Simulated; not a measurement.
Structures of Pt3C: which is lowest?

Plane-wave DFT with scalar-relativistic PAW potentials, cutoff 420 eV, Γ-centred meshes chosen by cell and gap, Gaussian smearing with energies taken to zero width. Every cell was relaxed (cell and atoms) in a run of its own, within the symmetry of its start. Functional: PBE.

Relaxed structures (starts from databases or built by putting these elements on another compound's sites):
A. Pm-3m, 4 atoms in the computed cell, a = 4.087 Å; sites (symmetry × multiplicity) Pt 4/mm.m × 3, C m-3m × 1; start: built
B. P6/mmm, 4 atoms in the computed cell, a = 4.399 Å, c = 3.860 Å; sites (symmetry × multiplicity) Pt -6m2 × 2 + 6/mmm × 1, C 6/mmm × 1; start: built

Rank them by energy. Could pressure change the order?

| structure | group | E − E(lowest) (meV/atom) | V (Å³/atom) | gap on mesh (eV) |
| --- | --- | --- | --- | --- |
| A | Pm-3m | 0.0 | 17.06 | 0.00 |
| B | P6/mmm | 565 | 16.17 | 0.00 |

A is lowest, 565 meV/atom under B. B is denser by 0.89 Å³/atom, so pressure favours it: ΔE/ΔV, with ΔE in eV and 1 eV/Å³ = 160.2 GPa, gives about 101 GPa for equal enthalpy if both cells were rigid; at such pressures compression changes ΔV much, so this is a scale only. Other structures may lie lower than all of these, and vibrations aren't counted.

Spin-orbit coupling is left out, which matters for the bands of heavy elements.

Time and hardware: of two timed runs behind this (PBE cell relaxation; inputs of 4 atoms), the shorter needed 19 s of wall time and the longer 36 s, on one thread of Intel Xeon 6975P-C (Granite Rapids). Launch command: `dft run input.yaml --threads 1 --pin off --max-ram 2560MiB --backend cpu --events-out ev --progress --plain --runs-dir out`. The hosts were shared, so the times are rough. The program was a development build.
